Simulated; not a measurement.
The guess for LaPt₂ was made by a generator: random cell by space group and Wyckoff sites (Pmmn, No. 59). The dimensions are guesses.

```cif
data_structure
_symmetry_space_group_name_H-M 'P 1'
_symmetry_Int_Tables_number 1
_cell_length_a 4.7875
_cell_length_b 5.8279
_cell_length_c 5.4347
_cell_angle_alpha 90.000
_cell_angle_beta 90.000
_cell_angle_gamma 90.000
_cell_volume 151.64
loop_
_atom_site_label
_atom_site_type_symbol
_atom_site_fract_x
_atom_site_fract_y
_atom_site_fract_z
_atom_site_occupancy
La1 La 0.00000 0.50000 0.04509 1
La2 La 0.50000 0.00000 0.95491 1
Pt1 Pt 0.00000 0.00000 0.32821 1
Pt2 Pt 0.50000 0.50000 0.67179 1
Pt3 Pt 0.00000 0.50000 0.56537 1
Pt4 Pt 0.50000 0.00000 0.43463 1
```

These are results of DFT PBE, scalar-relativistic, plane waves, PAW, not measurements. Cutoff 420 eV, Gaussian smearing, Γ-centred meshes. Cell and atoms relax first on a coarse mesh, the cell is then made exact in the group found at 0.06 to 0.08 Å, and last on a converged mesh; the steps can't lower the symmetry of their start. No spin polarisation.

A guess keeps its type if space group and coordination stay and the shape of the cell changes little (axis ratios within about 15 %, angles within 6°); the volume may change.

Q: Will the relaxed cell still be of the starting type?

A: It doesn't keep its type. The symmetry goes from Pmmn (No. 59) to P4/nmm (No. 129). The end has the Cu2Sb type. The volume per atom shrinks by 13.0 %, from 25.3 to 22.0 Å³. The shortest distance goes from 2.46 Å (Pt–Pt) to 2.86 Å (Pt–Pt). Counting neighbours within 15 % of an atom's shortest distance, the start has La 2, Pt 2/4 and the end La 9, Pt 9/12. In detail, at the end La is surrounded by 9 Pt at 3.02–3.18 Å and 8 La at 3.99–4.22 Å; Pt on a site of symmetry -4m2 has 8 Pt at 2.86–2.98 Å and 4 La at 3.18 Å; Pt on a site of symmetry 4mm is surrounded by 4 Pt at 2.86 Å and 5 La at 3.02–3.10 Å.

```cif
data_structure
_symmetry_space_group_name_H-M 'P4/nmm:1'
_symmetry_Int_Tables_number 129
_cell_length_a 4.2214
_cell_length_b 4.2214
_cell_length_c 7.4055
_cell_angle_alpha 90.000
_cell_angle_beta 90.000
_cell_angle_gamma 90.000
_cell_volume 131.97
loop_
_atom_site_label
_atom_site_type_symbol
_atom_site_symmetry_multiplicity
_atom_site_Wyckoff_symbol
_atom_site_fract_x
_atom_site_fract_y
_atom_site_fract_z
_atom_site_occupancy
La1 La 2 c 0.00000 0.50000 0.32088 1
Pt1 Pt 2 a 0.00000 0.00000 0.00000 1
Pt2 Pt 2 c 0.00000 0.50000 0.73953 1
```

The last run used an 8×8×4 mesh (in the run's order of axes) for its 6-atom cell and Gaussian smearing of 0.10 eV. These runs have no spin–orbit coupling, which can matter for Pt. Symmetry constrained the relaxation, so the result can be a saddle point. Another cell of the same search, in Fd-3m, lies 163 meV/atom lower, so this cell isn't the stable form at this level.

In counts of neighbours, a slash parts the counts of unlike sites.

Cost: 4 of the runs behind this (inputs of 6 atoms; 1 unconverged or failed) lasted 53 s to 2.9 min of wall time each, on one thread of AMD EPYC 7R43 (Zen 3). Launch command: `dft run input.yaml --threads 1 --pin off --max-ram 2560MiB --backend cpu --events-out ev --progress --plain --runs-dir out`. The hosts were shared with other jobs. The program was a development build.
